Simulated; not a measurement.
## Every step of a relaxation of TlBi (CsCl type)

DFT, PBE, PAW with the program's default frozen-core files, scalar-relativistic; a Γ-centred 11×11×11 k mesh, Fermi–Dirac smearing of 0.05 eV, no spin polarisation. The run relaxes cell and atoms at a target pressure of 0 GPa.

Command: `dft run input.yaml --threads 1 --pin off --max-ram 2048MiB --backend cpu --events-out ev --progress --plain --runs-dir out` It took 18 s on 1 thread of Arm Neoverse V1 (shared host), peak memory 0.35 GiB.

```yaml
crystal:
  lattice:
    - [3.6988950583, 0.0, 0.0]
    - [0.0, 3.6988950583, 0.0]
    - [0.0, 0.0, 3.6988950583]
  atoms:
    - { symbol: Tl, position: [0.0, 0.0, 0.0] }
    - { symbol: Bi, position: [0.5, 0.5, 0.5] }
kpoints:
  mp_grid: { grid: [11, 11, 11] }
scf:
  occupations: { method: fermi_dirac, width: 0.05 }
hamiltonian:
  xc: pbe
  pseudopotentials: { kind: paw }
output:
  forces: true
  stress: true
relax:
  f_tol: 0.005
  max_steps: 40
  cell: {}
```

Each step lists its free energy a cell above the last geometry, the pressure, the cell vectors (Å), and Cartesian positions (Å) with forces (eV/Å).

The first step:

```
step 1  dF = 453.18 meV  P = 14.41 GPa
  cell 3.6989 0.0000 0.0000  0.0000 3.6989 0.0000  0.0000 0.0000 3.6989
  Tl 0.0000 0.0000 0.0000   0.0000 0.0000 0.0000
  Bi 1.8494 1.8494 1.8494   0.0000 0.0000 0.0000
```

Spin–orbit coupling is left out, which matters for the heavy atoms.

The symmetry of the start is kept and no stability test is made, so the end need not be the stable phase.

**Question.** Where does the relaxation end, and by which steps?

**Answer.** After 5 geometries, with conventional a, b, c = 3.983, 3.983, 3.983 Å, at 31.583 Å³/atom (+24.82 % against the start) in space group Pm-3m, with a shortest distance of 3.449 Å. The further steps:
```
step 2  dF = 49.99 meV  P = 3.67 GPa
  cell 3.8792 0.0000 0.0000  0.0000 3.8792 0.0000  0.0000 0.0000 3.8792
  Tl 0.0000 0.0000 0.0000   0.0000 0.0000 0.0000
  Bi 1.9396 1.9396 1.9396   0.0000 0.0000 0.0000
step 3  dF = 4.56 meV  P = 1.04 GPa
  cell 3.9495 0.0000 0.0000  0.0000 3.9495 0.0000  0.0000 0.0000 3.9495
  Tl 0.0000 0.0000 0.0000   0.0000 0.0000 0.0000
  Bi 1.9748 1.9748 1.9748   0.0000 0.0000 0.0000
step 4  dF = 0.03 meV  P = 0.12 GPa
  cell 3.9786 0.0000 0.0000  0.0000 3.9786 0.0000  0.0000 0.0000 3.9786
  Tl 0.0000 0.0000 0.0000   0.0000 0.0000 0.0000
  Bi 1.9893 1.9893 1.9893   0.0000 0.0000 0.0000
step 5  dF = 0.00 meV  P = 0.00 GPa
  cell 3.9826 0.0000 0.0000  0.0000 3.9826 0.0000  0.0000 0.0000 3.9826
  Tl 0.0000 0.0000 0.0000   0.0000 0.0000 0.0000
  Bi 1.9913 1.9913 1.9913   0.0000 0.0000 0.0000
step 6  dF = -3.01 meV  P = 0.04 GPa  (same geometry on a basis chosen anew; earlier energies don't compare to the last digit)
  cell 3.9826 0.0000 0.0000  0.0000 3.9826 0.0000  0.0000 0.0000 3.9826
  Tl 0.0000 0.0000 0.0000   0.0000 0.0000 0.0000
  Bi 1.9913 1.9913 1.9913   0.0000 0.0000 0.0000
```
